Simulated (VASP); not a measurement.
# VASP inputs for TlSbTe2 (strained I-III-VI2 or I-V-VI2 ordering on rocksalt lattice)

INCAR

```
ENCUT = 520
IBRION = -1
LREAL = .FALSE.
LWAVE = .FALSE.
ISMEAR = -1
NBANDS = 23
NSW = 0
LASPH = .TRUE.
NELM = 120
PREC = Accurate
SIGMA = 0.02
GGA = PE
EDIFF = 1E-7
ISIF = 2
LELF = .TRUE.
LCHARG = .TRUE.
```

KPOINTS

```
KPOINTS created by Atomic Simulation Environment
0
Gamma
6 6 6
0 0 0
```

KPOINTS_OPT

```
special points
8
Reciprocal
0.0000000000 0.0000000000 0.0000000000 1
0.5000000000 0.5000000000 0.5000000000 1
0.8155682146 0.1844317854 0.5000000000 1
0.5000000000 -0.1844317854 0.1844317854 1
0.5000000000 0.0000000000 0.0000000000 1
0.3422158927 -0.3422158927 0.0000000000 1
0.6577841073 0.0000000000 0.3422158927 1
0.5000000000 0.0000000000 0.5000000000 1
```

POSCAR

```
Tl Sb Te
 1.0000000000000000
     2.1786936163122479    1.2578693458762620    8.1154626256974165
    -2.1786936163122479    1.2578693458762620    8.1154626256974165
     0.0000000000000000   -2.5157386917025244    8.1154626257051667
 Tl  Sb  Te
   1   1   2
Cartesian
  2.1786936163122483  1.2578693458762620  8.1154626256974183
  0.0000000000000000  0.0000000000249998 12.1731939385499999
  0.0000000000000000  0.0000000000119599  5.8237303365055357
  0.0000000000000001  0.0000000000380392 18.5226575405944693
```

VASP ran with the recommended PBE PAW datasets (30 valence electrons in the cell).

Q: What does this run give?

A: gap between bands v and c 0.00 eV; least direct gap 0.24 eV; pressure 1.5 GPa; largest force 0.06 eV/Å.

Band v is the last that the valence electrons fill when counted band by band, and c is the next. Levels in eV from the top of v:

| point | v−1 | v | c | c+1 |
| --- | --- | --- | --- | --- |
| Γ | -1.22 | 0.00 | 0.24 | 0.90 |
| T | -1.31 | -0.98 | 1.15 | 1.15 |
| H_2 | -1.87 | -1.43 | 1.34 | 1.42 |
| H_0 | -1.87 | -1.43 | 1.34 | 1.42 |
| L | -2.20 | -1.79 | 2.09 | 2.23 |
| S_0 | -1.95 | -1.06 | 0.62 | 2.21 |
| S_2 | -1.95 | -1.06 | 0.62 | 2.21 |
| F | -1.38 | -0.58 | 0.00 | 0.53 |

The PBE single point behind this (4 atoms in its input) took 6.5 min (wall time) on one MPI rank of Intel Xeon Platinum 8488C. The command was `mpirun -np 1 vasp_std`. The host was shared, so the time is rough.
